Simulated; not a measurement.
All numbers below come from DFT PBE, scalar-relativistic, plane waves, PAW. Settings: cutoff 420 eV, Γ-centred meshes spaced at most about 0.3 Å⁻¹, and about 0.25 Å⁻¹ or finer for metals (2π included), Gaussian smearing. No spin polarisation.

All energies are static (0 K, no zero-point motion).

Compare these two cells of Sn2TeO3, each relaxed at this level.

A.

```xyz
6
Lattice="-1.7354 2.0497 9.3898 1.7354 -2.0497 9.3898 1.7354 2.0497 -9.3898" Properties=species:S:1:pos:R:3 pbc="T T T"
Sn    1.7354    0.0000    3.5085
Sn    0.0000    2.0497    5.8813
Te    0.0000    2.0497    0.0000
O     0.0000    0.0000    0.0000
O     0.0000    0.0000   13.9194
O     0.0000    0.0000    4.8602
```

B.

```xyz
6
Lattice="5.8882 0.0000 0.0000 -2.9441 5.0994 0.0000 0.0000 0.0000 3.1047" Properties=species:S:1:pos:R:3 pbc="T T T"
Sn    0.0000    3.3996    0.0000
Sn    2.9441    1.6998    0.0000
Te    0.0000    0.0000    0.0000
O     2.9441    0.0000    1.5523
O     1.4721    2.5497    1.5523
O    -1.4721    2.5497    1.5523
```

Question: Which form is favoured at zero pressure, and by what margin per atom?

Answer: A is lower, by 238 meV/atom. A has space group Immm (No. 71), 22.3 Å³/atom and no gap on its mesh; B has space group P6/mmm (No. 191), 15.5 Å³/atom and no gap. Counting O or Te atoms around Sn (for each partner element, those within 1.25 times its shortest distance or 1.15 times the sum of covalent radii, where it is the nearest in units of that sum or under 1.3), A has Sn 4 and B has Sn 9. In A, Sn has 4 O at 2.20–2.29 Å; around Te lie 2 O at 2.05 Å; O on a site of symmetry mmm is surrounded by 2 Te at 2.05 Å; 1 more site not described. In B, Sn has 6 O at 2.30 Å, 2 Sn at 3.10 Å, 3 Te at 3.40 Å and 3 Sn at 3.40 Å; Te is surrounded by 2 Te at 3.10 Å, 12 O at 3.33 Å and 6 Sn at 3.40 Å; around O lie 4 Sn at 2.30 Å, 6 O at 2.94–3.10 Å and 4 Te at 3.33 Å. Both come from invented guesses. The lowest form computed isn't among them: it has space group P3m1 (No. 156), 21.1 Å³/atom and lies 81 meV/atom below the best shown.

No dispersion correction is applied, so the spacing and binding between layers, chains or molecules are poorly described (Immm), and this can change margins and order among such cells. Spin–orbit coupling, which can matter for Te, is left out. The zero gap of Immm may come from the functional, which often closes small gaps. Cells relaxed within their symmetry can be saddle points. Some structure types and database cells were kept out of the candidates from the start, so a known form may be missing.
